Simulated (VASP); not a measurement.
# B49N50 (a cell with a defect) in VASP: hyperfine couplings with PBE

Aim: the hyperfine couplings of B49N50 (a cell with a defect) with PBE.

Everything below comes from runs of VASP 6.6.1. Logs are shortened: lines on timing, memory, paths and dates and some standing lists are left out, and cuts for length are marked.

### Step 1. The structure

The cell holds a defect, 99 atoms: a = 12.560 Å, b = 12.560 Å, c = 10.000 Å, α = 90.00°, β = 90.00°, γ = 120.00°.

The cell was built by a generator and needn't be a form met in nature.

### Step 2. Hyperfine couplings, PBE, collinear spin, ferromagnetic start

The input, INCAR:

```
SYSTEM = B49N50
PREC = Accurate
ENCUT = 420
EDIFF = 1E-7
ISMEAR = 0
SIGMA = 0.01
LREAL = .False.
LASPH = .True.
NELM = 80
ALGO = Fast
ISIF = 2
LWAVE = .False.
LCHARG = .False.
ISPIN = 2
MAGMOM = 0.66 0 0.66 0 0 0 0 0 0 0 0 0 0 0 0 0 0 0 0 0 0 0 0 0 0 0 0 0 0 0 0 0 0 0 0 0 0 0 0 0 0.66 0 0 0 0 0 0 0 0 0 0 0 0 0 0 0 0 0 0 0 0 0 0 0 0 0 0 0 0 0 0 0 0 0 0 0 0 0 0 0 0 0 0 0 0 0 0 0 0 0 0 0 0 0 0 0 0 0 0
LORBIT = 11
NUPDOWN = 2
GGA = PE
LHYPERFINE = .True.
NELECT = 398
ISYM = 0
LDMATRIX = .True.
NGYROMAG = 3.0777 13.663
LEFG = .True.
QUAD_EFG = 20.44 0
LUSENCCL = .False.
```

The input, KPOINTS:

```
regular mesh
0
Gamma
  1 1 1
  0 0 0
```

The input, POSCAR:

```
B49N50
1.0
   12.5600000000      0.0000000000      0.0000000000
   -6.2800000000     10.8772790715      0.0000000000
    0.0000000000      0.0000000000     10.0000000000
N B
50 49
Direct
    0.1369890000      0.0630157000      0.1665000000
    0.0666660000      0.1333320000      0.4995000000
    0.1369885000      0.2739770000      0.1665000000
    0.0665783000      0.3333292000      0.4995000000
    0.1335601000      0.4674986000      0.1665000000
    0.0666019000      0.5333108000      0.4995000000
[... 91 lines left out ...]
    0.8682780000      0.9346158000      0.1665000000
    0.9334776000      0.8669552000      0.4995000000
```

Potentials or basis: VASP PAW PBE potentials, release 64 (N, B).

Launch:

```
$ cat potpaw_PBE.64/N/POTCAR potpaw_PBE.64/B/POTCAR > POTCAR
$ mpirun -np 1 vasp_std > vasp.out
```

OUTCAR:

```text
SYSTEM = B49N50
   PREC = Accurate
   ENCUT = 420
   EDIFF = 1E-7
   ISMEAR = 0
   LREAL = .False.
   LASPH = .True.
   NELM = 80
   ISIF = 2
   ISPIN = 2
   LORBIT = 11
   NUPDOWN = 2
   GGA = PE
   NELECT = 398
   ISYM = 0

 ion  position               nearest neighbor table
   1  0.137  0.063  0.166-  60 1.40  58 1.40
   2  0.067  0.133  0.499-  51 1.44  91 1.44  53 1.44
   3  0.137  0.274  0.166-  52 1.40  62 1.40
   4  0.067  0.333  0.499-  55 1.45  93 1.45  53 1.45
   5  0.134  0.467  0.166-  54 1.44  64 1.45  52 1.48
   6  0.067  0.533  0.499-  57 1.45  95 1.45  55 1.45
   7  0.134  0.667  0.166-  66 1.45  54 1.45  56 1.45
   8  0.067  0.733  0.499-  57 1.45  97 1.45  59 1.45
   9  0.134  0.866  0.166-  56 1.44  68 1.45  58 1.48
[... 88 lines left out ...]
  98  0.868  0.935  0.166-  41 1.40  49 1.45  39 1.48
  99  0.933  0.867  0.499-  50 1.45  10 1.45  48 1.45

IMPORTANT INFORMATION: All symmetrisations will be switched off!
NOSYMM: (Re-)initialisation of all symmetry stuff for point group C_1.

----------------------------------------------------------------------------------------

                                     Primitive cell

  volume of cell :    1366.1863

  direct lattice vectors                    reciprocal lattice vectors
    12.560000000  0.000000000  0.000000000     0.079617834  0.045967378 -0.000000000
    -6.280000000 10.877279072  0.000000000     0.000000000  0.091934756  0.000000000
     0.000000000  0.000000000 10.000000000     0.000000000 -0.000000000  0.100000000

  length of vectors
    12.560000000 12.560000000 10.000000000     0.091934756  0.091934756  0.100000000

  position of ions in fractional coordinates (direct lattice)
     0.136989000  0.063015700  0.166500000
     0.066666000  0.133332000  0.499500000
     0.136988500  0.273977000  0.166500000
     0.066578300  0.333329200  0.499500000
     0.133560100  0.467498600  0.166500000
     0.066601900  0.533310800  0.499500000
[... 91 lines left out ...]
     0.868278000  0.934615800  0.166500000
     0.933477600  0.866955200  0.499500000

  ion indices of the primitive-cell ions
   primitive index   ion index
                 1           1
                 2           2
                 3           3
                 4           4
                 5           5
                 6           6
[... 91 lines left out ...]
                98          98
                99          99

----------------------------------------------------------------------------------------

 KPOINTS: regular mesh

Automatic generation of k-mesh.
 Grid dimensions read from file:
 generate k-points for:    1    1    1

 Generating k-lattice:

  Cartesian coordinates                     Fractional coordinates (reciprocal lattice)
     0.079617834  0.045967378 -0.000000000     1.000000000  0.000000000  0.000000000
     0.000000000  0.091934756  0.000000000     0.000000000  1.000000000  0.000000000
     0.000000000 -0.000000000  0.100000000     0.000000000  0.000000000  1.000000000

  Length of vectors
     0.091934756  0.091934756  0.100000000

  Shift w.r.t. Gamma in fractional coordinates (k-lattice)
     0.000000000  0.000000000  0.000000000

 Subroutine IBZKPT returns following result:
 ===========================================

 Found      1 irreducible k-points:

 Following reciprocal coordinates:
            Coordinates               Weight
  0.000000  0.000000  0.000000      1.000000
   k-points           NKPTS =      1   k-points in BZ     NKDIM =      1   number of bands    NBANDS=    250
   number of dos      NEDOS =    301   number of ions     NIONS =     99
   total plane-waves  NPLWV = 493920
   dimension x,y,z NGX =    84 NGY =   84 NGZ =   70
   dimension x,y,z NGXF=   168 NGYF=  168 NGZF=  140
   ions per type =              50  49
   NGX,Y,Z   is equivalent  to a cutoff of  11.12, 11.12, 11.64 a.u.
[... 633 lines left out ...]
    total drift:                                0.000026      0.000564     -0.000511

  FREE ENERGIE OF THE ION-ELECTRON SYSTEM (eV)
  ---------------------------------------------------
  free  energy   TOTEN  =      -862.5165574188 eV

  energy  without entropy=     -862.5165574188  energy(sigma->0) =     -862.51655742

 Electric field gradients (V/A^2)
---------------------------------------------------------------------
 ion       V_xx      V_yy      V_zz      V_xy      V_xz      V_yz
---------------------------------------------------------------------
   1      21.438    -6.685   -14.753   -24.353     0.582    -0.336
   2       0.327     0.333    -0.661     0.001     0.000     0.000
   3     -20.746    35.501   -14.755     0.003    -0.000     0.672
   4       0.013     0.219    -0.232    -0.085     0.343    -0.298
   5      -1.064     2.435    -1.371    -1.011     0.036    -0.138
   6      -0.081     0.081     0.000    -0.085     0.042    -0.028
[... 91 lines left out ...]
  98     -12.519   -20.495    33.014     3.726     0.006     0.031
  99     -18.139   -16.949    35.089    -0.000     0.000     0.008
---------------------------------------------------------------------

 Electric field gradients after diagonalization (V/A^2)
 (convention: |V_zz| > |V_xx| > |V_yy|)
----------------------------------------------------------------------
 ion       V_xx      V_yy      V_zz     asymmetry (V_yy - V_xx)/ V_zz
----------------------------------------------------------------------
   1     -20.745   -14.762    35.506       0.168
   2       0.333     0.327    -0.661       0.010
   3     -20.746   -14.764    35.510       0.168
   4       0.498     0.032    -0.530       0.878
   5      -1.376    -1.335     2.711       0.015
   6      -0.124    -0.007     0.131       0.890
[... 91 lines left out ...]
  98     -21.964   -11.049    33.014       0.331
  99     -18.139   -16.949    35.089       0.034
----------------------------------------------------------------------

           NMR quadrupolar parameters

 Cq : quadrupolar parameter    Cq=e*Q*V_zz/h
 eta: asymmetry parameters     (V_yy - V_xx)/ V_zz
 Q  : nuclear electric quadrupole moment in mb (millibarn)
----------------------------------------------------------------------
 ion       Cq(MHz)       eta       Q (mb)
----------------------------------------------------------------------
   1       1.755       0.168      20.440
   2      -0.033       0.010      20.440
   3       1.755       0.168      20.440
   4      -0.026       0.878      20.440
   5       0.134       0.015      20.440
   6       0.006       0.890      20.440
[... 91 lines left out ...]
  98       0.000       0.331       0.000
  99       0.000       0.034       0.000
----------------------------------------------------------------------

 Fermi contact (isotropic) hyperfine coupling parameter (MHz)
 -------------------------------------------------------------
  ion      A_pw      A_1PS     A_1AE     A_1c      A_tot
 -------------------------------------------------------------
   1      11.983    12.030    59.796   -13.551    59.749
   2      -0.013    -0.013    -0.112     0.012    -0.112
   3      11.984    12.030    59.795   -13.552    59.748
   4      -0.005    -0.005    -0.034     0.005    -0.034
   5       0.845     0.848     5.469    -0.883     5.466
   6      -0.000    -0.000    -0.001     0.000    -0.001
[... 91 lines left out ...]
  98      -0.040    -0.035     0.221     0.092     0.216
  99      -0.002    -0.002    -0.005     0.004    -0.005
 -------------------------------------------------------------

 Dipolar hyperfine coupling parameters (MHz)
 ---------------------------------------------------------------------
  ion      A_xx      A_yy      A_zz      A_xy      A_xz      A_yz
 ---------------------------------------------------------------------
   1      17.345    -3.924   -13.421   -18.420     0.186    -0.108
   2      -0.083    -0.083     0.165     0.000    -0.000    -0.000
   3     -14.559    27.980   -13.421    -0.000     0.000     0.215
   4      -0.052    -0.026     0.079    -0.019    -0.037     0.050
   5      -0.809     1.877    -1.068    -0.810     0.003    -0.014
   6      -0.019     0.010     0.009    -0.027    -0.012     0.015
[... 91 lines left out ...]
  98      -1.311     5.355    -4.044    -0.658    -0.002     0.031
  99      -0.229    -0.027     0.256     0.000    -0.000    -0.265
 ---------------------------------------------------------------------

 Total hyperfine coupling parameters after diagonalization (MHz)
 (convention: |A_zz| > |A_xx| > |A_yy|)
 ----------------------------------------------------------------------
  ion      A_xx      A_yy      A_zz     asymmetry (A_yy - A_xx)/ A_zz
 ----------------------------------------------------------------------
   1      46.327    45.190    87.729      -0.013
   2      -0.194     0.054    -0.194      -1.277
   3      46.326    45.189    87.729      -0.013
   4      -0.079     0.075    -0.098      -1.576
   5       4.432     4.398     7.569      -0.004
   6      -0.036    -0.005     0.038       0.826
[... 91 lines left out ...]
  98      -3.828    -1.159     5.635       0.474
  99      -0.234    -0.191     0.411       0.106
 ---------------------------------------------------------------------

 Spin-spin contribution to zero-field splitting tensor (MHz)
 ---------------------------------------------------------------
      D_xx      D_yy      D_zz      D_xy      D_xz      D_yz
 ---------------------------------------------------------------
   -947.713  -948.004  1895.715    -0.047    -0.002    -0.003
 ---------------------------------------------------------------

 after diagonalization
 ---------------------------------------------
     D_diag          eigenvector (x,y,z)
 ---------------------------------------------
   -947.705       0.988    -0.157     0.000
   -948.012       0.157     0.988     0.000
   1895.715      -0.000    -0.000     1.000
---------------------------------------------

 total charge

# of ion       s       p       d       tot
------------------------------------------
    1        1.258   2.570   0.000   3.828
    2        1.234   2.763   0.000   3.997
    3        1.258   2.570   0.000   3.828
    4        1.233   2.756   0.000   3.989
    5        1.235   2.740   0.000   3.975
    6        1.233   2.753   0.000   3.986
[... 91 lines left out ...]
   98        0.746   1.438   0.000   2.185
   99        0.741   1.415   0.000   2.156
--------------------------------------------------
tot         98.125 206.696   0.000 304.821

 magnetization (x)

# of ion       s       p       d       tot
------------------------------------------
    1        0.039   0.394   0.000   0.434
    2       -0.000  -0.000   0.000  -0.000
    3        0.039   0.394   0.000   0.434
    4       -0.000  -0.000   0.000  -0.000
    5        0.003   0.025   0.000   0.028
    6       -0.000  -0.000   0.000  -0.000
[... 91 lines left out ...]
   98        0.000   0.001   0.000   0.001
   99       -0.000  -0.000   0.000  -0.000
--------------------------------------------------
tot          0.145   1.406   0.000   1.551
```

It took 39 min on 1 × NVIDIA H100 80GB with 1 thread of AMD EPYC 7R13 (Zen 3), shared host; peak memory 2.1 GiB.

What came out:

* Free energy: -862.5166 eV
* Largest force: 0.304 eV/Å
* Net moment: 2.00 μB per cell
* Site moments: N +0.43, -0.00, +0.03, +0.01, +0.00; B +0.00, +0.01, -0.00 μB
* Valence electrons inside the program's atomic spheres: N 3.83, 4.00, 3.99, 3.98; B 2.15, 2.19, 2.17, 2.16

Forces in eV/Å, atoms in the order of the input:
```
N   -0.047  0.027  0.003
N    0.000  0.000  0.304
N    0.000 -0.055  0.003
N    0.082 -0.088  0.182
N   -0.001  0.017 -0.038
N    0.025 -0.036  0.123
N   -0.004 -0.002 -0.054
N   -0.018  0.040  0.123
N    0.014 -0.009 -0.038
N   -0.035  0.114  0.182
N    0.015 -0.008 -0.037
N   -0.117 -0.027  0.182
N    0.036  0.021 -0.021
N   -0.082 -0.088  0.182
N    0.001  0.017 -0.038
N    0.000 -0.062  0.133
N    0.000  0.013 -0.054
N   -0.008 -0.004  0.119
N    0.011 -0.006 -0.054
N   -0.054  0.030  0.133
N    0.000  0.004 -0.054
N   -0.043 -0.004  0.123
N    0.018  0.002 -0.051
N   -0.072 -0.042  0.129
N    0.010  0.015 -0.051
N   -0.025 -0.036  0.123
N    0.004 -0.002 -0.054
N    0.008 -0.004  0.119
N   -0.011 -0.006 -0.054
N    0.000  0.009  0.119
N   -0.015 -0.008 -0.037
N    0.044 -0.004  0.123
N   -0.018  0.002 -0.051
N    0.000 -0.019  0.119
N    0.000  0.000 -0.053
N   -0.016  0.010  0.119
N   -0.008 -0.016 -0.051
N    0.018  0.040  0.123
N   -0.014 -0.009 -0.038
N    0.054  0.030  0.133
N    0.047  0.027  0.003
N    0.117 -0.027  0.182
N   -0.036  0.021 -0.021
N    0.072 -0.041  0.129
N   -0.010  0.016 -0.051
N    0.016  0.010  0.119
N    0.008 -0.016 -0.051
N    0.000  0.083  0.129
N    0.000 -0.043 -0.021
N    0.035  0.114  0.182
B    0.144 -0.082 -0.199
B   -0.010 -0.009 -0.083
B    0.000  0.165 -0.199
B    0.011 -0.008 -0.042
B   -0.010  0.111 -0.047
B   -0.002  0.014 -0.042
B    0.026  0.015 -0.026
B   -0.013 -0.004 -0.083
B    0.091 -0.063 -0.047
B   -0.003  0.012 -0.083
B    0.101 -0.047 -0.047
B    0.010 -0.009 -0.083
B    0.094  0.054 -0.067
B    0.000 -0.009 -0.048
B    0.010  0.111 -0.047
B    0.002  0.002 -0.038
B    0.000  0.042 -0.025
B   -0.007  0.004 -0.048
B    0.038 -0.021 -0.025
B   -0.012 -0.005 -0.042
B    0.000 -0.030 -0.026
B   -0.031 -0.017 -0.045
B    0.032 -0.006 -0.028
B   -0.011 -0.008 -0.042
B    0.012  0.031 -0.028
B   -0.002  0.002 -0.038
B   -0.026  0.015 -0.026
B    0.000 -0.003 -0.038
B   -0.038 -0.021 -0.025
B    0.012 -0.005 -0.042
B   -0.101 -0.047 -0.047
B    0.000 -0.012 -0.036
B   -0.032 -0.006 -0.028
B   -0.010  0.006 -0.036
B    0.000  0.000 -0.024
B    0.002  0.014 -0.042
B   -0.022 -0.025 -0.028
B    0.007  0.004 -0.048
B   -0.091 -0.063 -0.047
B    0.003  0.012 -0.083
B   -0.144 -0.082 -0.199
B    0.031 -0.017 -0.045
B   -0.094  0.054 -0.067
B    0.010  0.006 -0.036
B   -0.012  0.031 -0.028
B    0.000  0.036 -0.045
B    0.022 -0.025 -0.028
B    0.013 -0.004 -0.083
B    0.000 -0.108 -0.067
```

Hyperfine coupling, principal values (MHz):
```tsv
atom	values
1 N	46.3, 45.2, 87.7
2 N	-0.2, 0.1, -0.2
3 N	46.3, 45.2, 87.7
4 N	-0.1, 0.1, -0.1
5 N	4.4, 4.4, 7.6
6 N	0.0, 0.0, 0.0
7 N	0.2, 0.2, 1.0
8 N	0.0, 0.0, 0.0
9 N	4.4, 4.4, 7.6
10 N	-0.1, 0.1, -0.1
11 N	4.4, 4.4, 7.6
12 N	-0.1, 0.1, -0.1
13 N	1.0, 0.5, 2.0
14 N	-0.1, 0.1, -0.1
15 N	4.4, 4.4, 7.6
16 N	0.0, 0.0, 0.0
17 N	0.1, 0.0, 0.3
18 N	0.0, 0.0, 0.0
19 N	0.1, 0.0, 0.3
20 N	0.0, 0.0, 0.0
21 N	0.2, 0.2, 1.0
22 N	0.0, 0.0, 0.0
23 N	0.0, 0.0, 0.2
24 N	0.0, 0.0, 0.0
25 N	0.0, 0.0, 0.2
26 N	0.0, 0.0, 0.0
27 N	0.2, 0.2, 1.0
28 N	0.0, 0.0, 0.0
29 N	0.1, 0.0, 0.3
30 N	0.0, 0.0, 0.0
31 N	4.4, 4.4, 7.6
32 N	0.0, 0.0, 0.0
33 N	0.0, 0.0, 0.2
34 N	0.0, 0.0, 0.0
35 N	0.0, 0.0, -0.1
36 N	0.0, 0.0, 0.0
37 N	0.0, 0.0, 0.2
38 N	0.0, 0.0, 0.0
39 N	4.4, 4.4, 7.6
40 N	0.0, 0.0, 0.0
41 N	46.3, 45.2, 87.7
42 N	-0.1, 0.1, -0.1
43 N	1.0, 0.5, 2.0
44 N	0.0, 0.0, 0.0
45 N	0.0, 0.0, 0.2
46 N	0.0, 0.0, 0.0
47 N	0.0, 0.0, 0.2
48 N	0.0, 0.0, 0.0
49 N	1.0, 0.5, 2.0
50 N	-0.1, 0.1, -0.1
51 B	-0.4, -0.3, 0.8
52 B	-3.8, -1.2, 5.6
53 B	-0.4, -0.3, 0.8
54 B	1.1, 0.8, 2.8
55 B	-0.2, -0.1, 0.3
56 B	1.1, 0.8, 2.8
57 B	0.1, 0.0, -0.1
58 B	-3.8, -1.2, 5.6
59 B	-0.2, -0.1, 0.3
60 B	-3.8, -1.2, 5.6
61 B	-0.2, -0.1, 0.3
62 B	-3.8, -1.2, 5.6
63 B	-0.2, -0.2, 0.4
64 B	-1.2, -0.1, -1.9
65 B	-0.2, -0.1, 0.3
66 B	-0.3, 0.1, -0.6
67 B	-0.1, 0.0, 0.1
68 B	-1.2, -0.1, -1.9
69 B	-0.1, 0.0, 0.1
70 B	1.1, 0.8, 2.8
71 B	0.1, 0.0, -0.1
72 B	-0.5, 0.1, -0.9
73 B	-0.1, 0.0, 0.1
74 B	1.1, 0.8, 2.8
75 B	-0.1, 0.0, 0.1
76 B	-0.3, 0.1, -0.6
77 B	0.1, 0.0, -0.1
78 B	-0.3, 0.1, -0.6
79 B	-0.1, 0.0, 0.1
80 B	1.1, 0.8, 2.8
81 B	-0.2, -0.1, 0.3
82 B	0.1, -0.1, 0.3
83 B	-0.1, 0.0, 0.1
84 B	0.1, -0.1, 0.3
85 B	0.0, 0.0, 0.0
86 B	1.1, 0.8, 2.8
87 B	-0.1, 0.0, 0.1
88 B	-1.2, -0.1, -1.9
89 B	-0.2, -0.1, 0.3
90 B	-3.8, -1.2, 5.6
91 B	-0.4, -0.3, 0.8
92 B	-0.5, 0.1, -0.9
93 B	-0.2, -0.2, 0.4
94 B	0.1, -0.1, 0.3
95 B	-0.1, 0.0, 0.1
96 B	-0.5, 0.1, -0.9
97 B	-0.1, 0.0, 0.1
98 B	-3.8, -1.2, 5.6
99 B	-0.2, -0.2, 0.4
```

Caveat: the cell carries a net charge on a neutralising background, which shifts energy and pressure; the total moment is fixed, so each spin has its own Fermi level.
